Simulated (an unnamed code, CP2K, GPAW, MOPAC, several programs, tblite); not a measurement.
## What each method gives for GeSe (rocksalt)

GeSe built on the rocksalt prototype, relaxed with r2SCAN in the unnamed code, was computed with several methods. It is cubic, Fm-3m (No. 225); conventional cell a = 5.622 Å, 22.21 Å³ an atom. Ge is surrounded by 6 Se at 2.81 Å; Se is surrounded by 6 Ge at 2.81 Å. The cell comes from a prototype generator: it can be a known phase or a hypothetical one. Spin polarisation is off.

```xyz
2
Lattice="0.0000 2.8109 2.8109 2.8109 0.0000 2.8109 2.8109 2.8109 0.0000" Properties=species:S:1:pos:R:3 pbc="T T T"
Ge    0.0000    0.0000    0.0000
Se    2.8109    2.8109    2.8109
```

Gaps and times are for a single point on this cell; volume and bulk modulus come from each method's own relaxation or energy curve at fixed shape. Times are rough, from shared hosts (Arm Neoverse V1), and each method has its own mesh and cell size. PM7 (MOPAC): levels, charges or heat of formation failed a check of plausibility, so no values are given. PM6 (MOPAC), PM7 (MOPAC), GFN1-xTB (tblite), GFN2-xTB (tblite) treat a cluster of cells at its zone centre, which samples few k points: where these miss a band edge, the gap comes out too large for that reason alone. Gaps from k meshes are read at a limited set of points (mesh, symmetry points, PBE's band edges), so each method's own least gap may be somewhat smaller. xTB and the PM methods were fitted mostly to molecules, and can miss a solid's gap by electronvolts. Minimal bases can be far off for gaps. GLLB-SC's gap includes the derivative discontinuity. d marks a direct gap, i an indirect one (no mark: not told apart), a dash a value that wasn't computed or didn't pass its checks.

| method | kind | gap (eV) | own volume (Å³/atom) | bulk modulus (GPa) | atoms computed | processor time |
| --- | --- | --- | --- | --- | --- | --- |
| light PBE (260 eV and a coarse mesh) | light plane-wave | 0.02 | – | – | 2 | 0.88 s |
| PBE | semilocal | 0 | 22.68 | 55 | 2 | 2.2 s |
| PBE/single zeta (GPAW) | small basis | 0.01 | – | – | 2 | – |
| PBE/SZV (CP2K) | small basis | 0.40 d | – | – | 2 | – |
| PM6 (MOPAC) | semi-empirical | 2.31 | – | – | 64 | – |
| r2SCAN | semilocal | 0 | 22.21 | 59 | 2 | 5.1 s |
| GFN1-xTB (tblite) | tight binding | 0.37 | – | – | 64 | – |
| PBE/DZVP (CP2K) | small basis | 0.03 i | 22.88 | 58 | 2 | – |
| GLLB-SC (GPAW) | model potential | 0.07 | – | – | 2 | – |
| GFN2-xTB (tblite) | tight binding | 0.14 | – | – | 64 | – |
| PM7 (MOPAC) | semi-empirical | – | – | – | 64 | – |

Volumes against r2SCAN's: PBE +2.1 %, PBE/DZVP (CP2K) +3.0 %.

With PBE and r2SCAN the bands overlap or touch, or nearly. Semilocal functionals can close a real gap, so this doesn't show a metal; small gaps of other methods may in turn close between the points read or with spin-orbit coupling, and the solid may be a semimetal.

Spin-orbit coupling is left out.
